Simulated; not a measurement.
# MgF2: the cell at several levels of theory

How does the equilibrium cell of MgF2, fluorite host depend on the functional? It is relaxed with PBE, r2SCAN and PBEsol. This is a trial cell built on a prototype, not taken from a measured structure, and it needn't be the compound's ground state.

Program: an electronic-structure code. PAW datasets, plane waves, zero pressure. No spin polarisation and no zero-point or thermal motion; the cell was built from a prototype and may be hypothetical.

## (1) The structure to begin with

Space group Fm-3m (No. 225), cubic; conventional cell a = 4.990 Å, 10.35 Å³ an atom. Near Mg stand 8 F at 2.16 Å; near F stand 4 Mg at 2.16 Å.

The structure in full:

```
Mg F
1.0
     0.00000    2.49476    2.49476
     2.49476    0.00000    2.49476
     2.49476    2.49476    0.00000
Mg F
1 2
Direct
  0.00000 0.00000 0.00000
  0.75000 0.75000 0.75000
  0.25000 0.25000 0.25000
```

## (2) Relaxing with PBE

Input file input.yaml:

```yaml
crystal:
  lattice:
    - [0.0, 2.49475985, 2.49475985]
    - [2.49475985, 0.0, 2.49475985]
    - [2.49475985, 2.49475985, 0.0]
  atoms:
    - { symbol: Mg, position: [0.0, 0.0, 0.0] }
    - { symbol: F, position: [0.75, 0.75, 0.75] }
    - { symbol: F, position: [0.25, 0.25, 0.25] }
kpoints:
  mp_grid: { grid: [8, 8, 8] }
hamiltonian:
  xc: pbe
scf:
  occupations: { method: fermi_dirac, width: 0.02 }
relax:
  f_tol: 0.005
  cell: {}
```

The run is started by

```console
dft run input.yaml --threads 2 --pin off --max-ram 20275MiB --backend cpu --events-out ev --progress --plain --runs-dir out
```

The runs that follow: Relaxation with r2SCAN; Relaxing with PBEsol.

Before running it: what results should come out? Wanted: for each run, a; volume; space group; SCF geometries.

The runs gave:

| level | a (Å) | volume (Å³/atom) | space group | SCF geometries |
| --- | --- | --- | --- | --- |
| PBE | 4.999 | 10.409 | Fm-3m | 6 |
| r2SCAN | 4.923 | 9.941 | Fm-3m | 7 |
| PBEsol | 4.937 | 10.030 | Fm-3m | 7 |

**Reading.** The first relaxation changed the volume by +0.6 % from the start. r2SCAN gives the smallest cell and PBE the largest; they differ by 4.7 % in volume, a mean of 1.5 % in length.

Wall time of the runs with 3 atoms in the input: PBE relaxation, 1.9 s; PBEsol relaxation, 2.2 s; r2SCAN relaxation, 4.9 s. They ran on 2 threads of AMD EPYC 7R13 (Zen 3). Each time covers all that its run computed. The machines were shared, and the program was a development build.
